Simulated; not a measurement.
**A strain series on CdSiN₂ (ordering on zincblende): epitaxial in the xy plane**

An ordered 4-atom cell of CdSiN₂ on the zincblende lattice (R3m), relaxed with r2SCAN in a plane-wave code, then strained (epitaxial in the xy plane; changes of length per length, axes as in the cell below) with the atoms relaxed again within the symmetry that is left. Space group R3m (No. 160), trigonal; conventional cell a = 3.128 Å, c = 17.175 Å, 12.13 Å³ an atom. Cd is surrounded by 4 N at 2.15–2.30 Å; Si is surrounded by 4 N at 1.62–1.92 Å; N is surrounded by 1 Si at 1.62 Å and 3 Cd at 2.15 Å; N is surrounded by 3 Si at 1.92 Å and 1 Cd at 2.30 Å. All values are calculated for a non-magnetic cell, which may be hypothetical.

```xyz
4
Lattice="1.5639 0.9029 5.7250 -1.5639 0.9029 5.7250 0.0000 -1.8058 5.7250" Properties=species:S:1:pos:R:3 pbc="T T T"
Cd    1.5639    0.9029    5.6684
Si    0.0000    0.0000    8.4555
N     0.0000    0.0000    6.8355
N     0.0000    0.0000   14.8219
```

Gaps are the least over each mesh (HSE06 6×6×6 when unstrained) and the special points, which keep their unstrained names.

```csv
strain (%),free normal strain (%),"gap, HSE06 (eV)","edges, HSE06"
0.0,0.00,0.630,Γ
+1.5,-0.69,0.623,Γ
+3.0,-1.39,0.571,Γ
```

Task: Estimate the row for a strain of +2.0 %.

Result:
```csv
strain (%),free normal strain (%),"gap, HSE06 (eV)","edges, HSE06"
+2.0,-0.92,0.611,Γ
```

The runs are scalar-relativistic, without spin-orbit coupling.

Timing: 4 timed runs behind this (HSE06 single point; inputs of 4 atoms) took 61 s to 8.9 min of wall time each, on 2 threads of Arm Neoverse V2 (where recorded). Launch command of the longest: `dft run input.yaml --threads 2 --pin off --max-ram 2211MiB --backend cpu --events-out ev --progress --plain --runs-dir out`. Some hosts were shared with other jobs. The program was a development build.
